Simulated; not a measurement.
Runs of the program on FeO2. The cell holds a sheet with vacuum, 3 atoms: a = 3.584 Å, b = 3.584 Å, c = 23.800 Å, α = 90.00°, β = 90.00°, γ = 90.00°. The cell was built by a generator and needn't be a form met in nature.

| task | level | cell | cutoff (eV) | basis error allowed | gap on the mesh (eV) | moment (μB) | work function (eV) |
| --- | --- | --- | --- | --- | --- | --- | --- |
| single point | LDA | as given | 477 | 0.002 eV/atom | none | (a) | 6.27 |
| projected density of states | PBE | as given | 478 | 0.002 eV/atom | - | 4.15 | 5.33 |
| single point | PBEsol | as given | 478 | 0.002 eV/atom | none | 4.15 | 5.43 |
| single point | PBE | as given | 516 | 0.001 eV/atom | none | 4.15 | 5.33 |
| single point | PBE | as given | 478 | 0.002 eV/atom | none | 4.15 | 5.33 |
| relaxation of the atoms | PBE | atoms relaxed | - | 0.002 eV/atom | - | 4.15 | - |

Alike in all rows: potentials or basis all-electron LAPW, scalar-relativistic; spin collinear, ferromagnetic start; k mesh 8 × 8 × 1; smearing fermi-dirac 0.05 eV.

Estimate the missing entries.

(a) 1.16.

Caveats: only a ferromagnetic start was run, and an antiferromagnetic order may lie lower in energy; semilocal functionals often make such compounds metallic where correlation or magnetic order opens a gap, which also shifts bond lengths (some runs); the relaxation stopped at its first step, so nothing moved (some runs).

A gap of «none» marks a metal or a gap under the smearing width.

Timing: 6 timed runs behind this (inputs of 3 atoms) took 32 s to 3 min of wall time each (median 69 s), on 4 threads of various AMD EPYC and Intel Xeon processors. Of these: PBE single point (2 runs), 32 to 48 s each; PBE relaxation, 44 s; LDA single point, 89 s; PBEsol single point, 3 min. This isn't a like-for-like benchmark. The hosts were shared, and the program was a development build.
